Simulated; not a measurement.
**Structure search for Ga2GeTeSe**

Computed with DFT PBE, scalar-relativistic, plane waves, PAW. Settings: cutoff 420 eV, Γ-centred meshes spaced at most about 0.3 Å⁻¹, and about 0.25 Å⁻¹ or finer for metals (2π included), Gaussian smearing. No spin polarisation.

The zero of energy is the elements' standard structures at the same level; no fitted shifts are applied.

Temperature and zero-point effects are left out. The comparison covers the computed candidates alone. No dispersion correction is applied, so the spacing and binding between layers, chains or molecules are poorly described (Pmmm), and this can change margins and order among such cells. Spin–orbit coupling, which can matter for Te, is left out. The reference forms of Se and Te are held partly by dispersion forces, which this level lacks.

Invented guesses were relaxed alike, and ends that match in structure were merged. ΔE counts from the first row. Coordination counts Se or Te atoms around Ga and Ge (for each partner element, those within 1.25 times its shortest distance or 1.15 times the sum of covalent radii, where it is the nearest in units of that sum or under 1.3; the shortest distance is added where it exceeds 1.18 times the sum of covalent radii; a slash parts the counts of unlike sites). The ends were matched against large subsets of the Crystallography Open Database and the Materials Project, so a missing match doesn't prove that a structure is unreported.

| # | reached from | type and space group | atoms | Å³/atom | coordination | ΔE (meV/atom) | gap on mesh (eV) | in databases |
| --- | --- | --- | --- | --- | --- | --- | --- | --- |
| 1 | random cell | P4mm (No. 99) | 5 | 24.6 | Ga 4/4 from 3.4 Å, Ge 4 | 0 | 0.00 | no match |
| 2 | CsHgBr2Cl type (P4/mmm) | P4/mmm (No. 123) | 5 | 29.2 | Ga 2, Ge 2 | 312 | 0.00 | no match |
| 3 | random cell | Cmmm (No. 65) | 5 | 32.1 | Ga 1, Ge 2 | 384 | 0.00 | no match |
| 4 | random cell | Cmmm (No. 65) | 5 | 35.9 | Ga 2, Ge 2 | 493 | 0.00 | no match |
| 5 | random cell | Pmmm (No. 47) | 5 | 55.8 | Ga 1, Ge 2 | 671 | 0.00 | no match |

The lowest: Space group P4mm (No. 99), tetragonal, a = 3.797 Å, c = 8.544 Å. Around Ga on its first site lie 1 Ge at 2.61 Å, 4 Se at 2.78 Å and 1 Ga at 2.82 Å; Ga on its second site is surrounded by 1 Ga at 2.82 Å, 1 Ge at 3.11 Å, 4 Se at 3.41 Å and 4 Te at 3.41 Å; around Ge lie 1 Ga at 2.61 Å, 4 Te at 2.87 Å and 1 Ga at 3.11 Å; Te is surrounded by 4 Ge at 2.87 Å and 4 Ga at 3.41 Å; Se is surrounded by 4 Ga at 2.78 Å and 4 Ga at 3.41 Å. Its energy over the elements is −0.03 eV/atom. The formation energy is too near zero to say whether this cell lies below the elements. An observed structure of this formula, if there is one, may be missing.

Space group P4mm (No. 99). a = 3.797 Å, b = 3.797 Å, c = 8.544 Å, α = 90.00°, β = 90.00°, γ = 90.00°
| atom | site | symmetry | x | y | z |
| --- | --- | --- | --- | --- | --- |
| Ga | 1b | 4mm | 0.5000 | 0.5000 | 0.6931 |
| Ga | 1b | 4mm | 0.5000 | 0.5000 | 0.0230 |
| Ge | 1b | 4mm | 0.5000 | 0.5000 | 0.3876 |
| Te | 1a | 4mm | 0.0000 | 0.0000 | 0.2700 |
| Se | 1a | 4mm | 0.0000 | 0.0000 | 0.7776 |

The second: Space group P4/mmm (No. 123), tetragonal, a = 5.263 Å, c = 5.278 Å. Ga has 2 Se at 2.63 Å, 4 Ga at 3.72 Å, 4 Ge at 3.73 Å and 4 Te at 3.73 Å; Ge is surrounded by 2 Se at 2.64 Å, 4 Te at 3.72 Å and 8 Ga at 3.73 Å; Te has 4 Ge at 3.72 Å and 8 Ga at 3.73 Å (long against covalent radii, as for large ions); around Se lie 4 Ga at 2.63 Å and 2 Ge at 2.64 Å. The shortest distance is 2.61 Å (Ga–Ge) in the first and 2.63 Å (Ga–Se) in the second. Cells relaxed within their symmetry can be saddle points.

```
CELL_PARAMETERS angstrom
5.26312 0.00000 0.00000
0.00000 5.26312 0.00000
0.00000 0.00000 5.27758
ATOMIC_POSITIONS crystal
Ga 0.00000 0.50000 0.50000
Ga 0.50000 0.00000 0.50000
Ge 0.50000 0.50000 0.00000
Te 0.00000 0.00000 0.00000
Se 0.50000 0.50000 0.50000
```

Some structure types and database cells were kept out of the candidates from the start, so a known form may be missing.
